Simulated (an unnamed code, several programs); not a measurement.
Al₃InN₄ as one 8-atom ordering (Pmm2) on the zincblende lattice, relaxed with PBE in the unnamed code (plane waves, PAW): space group Pmm2 (No. 25), orthorhombic; a = 3.210 Å, b = 6.478 Å, c = 4.548 Å in the conventional setting, 11.82 Å³ an atom. Al is surrounded by 4 N at 1.91–1.95 Å; N is surrounded by 3 Al at 1.90–1.92 Å and 1 In at 2.15 Å; Al is surrounded by 4 N at 1.90–1.94 Å; N is surrounded by 4 Al at 1.94–1.95 Å; In is surrounded by 4 N at 2.14–2.15 Å; N is surrounded by 2 Al at 1.91 Å and 2 In at 2.14 Å. The cell was then scaled with its shape and fractional coordinates held, which makes it stiffer than a relaxed compression. All values are calculated for a non-magnetic cell, which may be hypothetical.

```
V (Å³/atom)  E (meV/atom)
     11.112         25.63
     11.467          6.08
     11.821          0.00
     12.530         20.85
```

Problem. Pass a cubic E = c₀ + c₁u + c₂u² + c₃u³, with u = V − 11.732 Å³, through these points.

Solution. c₀ = 0.37, c₁ = -8.349, c₂ = 48.045, c₃ = -6.7891 (meV and Å³).

Problem. Where is the minimum, and what bulk modulus follows?

Solution. dE/du = 0 at u = +0.089, so V₀ = 11.82 Å³. B = V₀ d²E/dV² = 11.82 × (2c₂ + 6c₃u) = 11.82 × 92.483 = 1093 meV/Å³, and 1 meV/Å³ is 0.16022 GPa: 175 GPa. A third-order Birch-Murnaghan fit to all five points gives 11.82 Å³ and 174 GPa.

Problem. Predict the energy and the pressure at the withheld volume, 12.176 Å³.

Solution. With u = +0.444: E ≈ 5.54 meV and P = −dE/dV ≈ -4.85 GPa. The run gives 5.45 meV and, from its stress, -4.82 GPa.

Timing: 5 of the runs behind this (PBE single point; inputs of 8 atoms) took 4.7 to 4.9 s of wall time each (median 4.8 s), on 2 threads of Arm Neoverse V2. Launch command: `dft run input.yaml --threads 2 --pin off --max-ram 3686MiB --backend cpu --events-out ev --progress --plain --runs-dir out`. The hosts were shared, and the unnamed code was a development build.
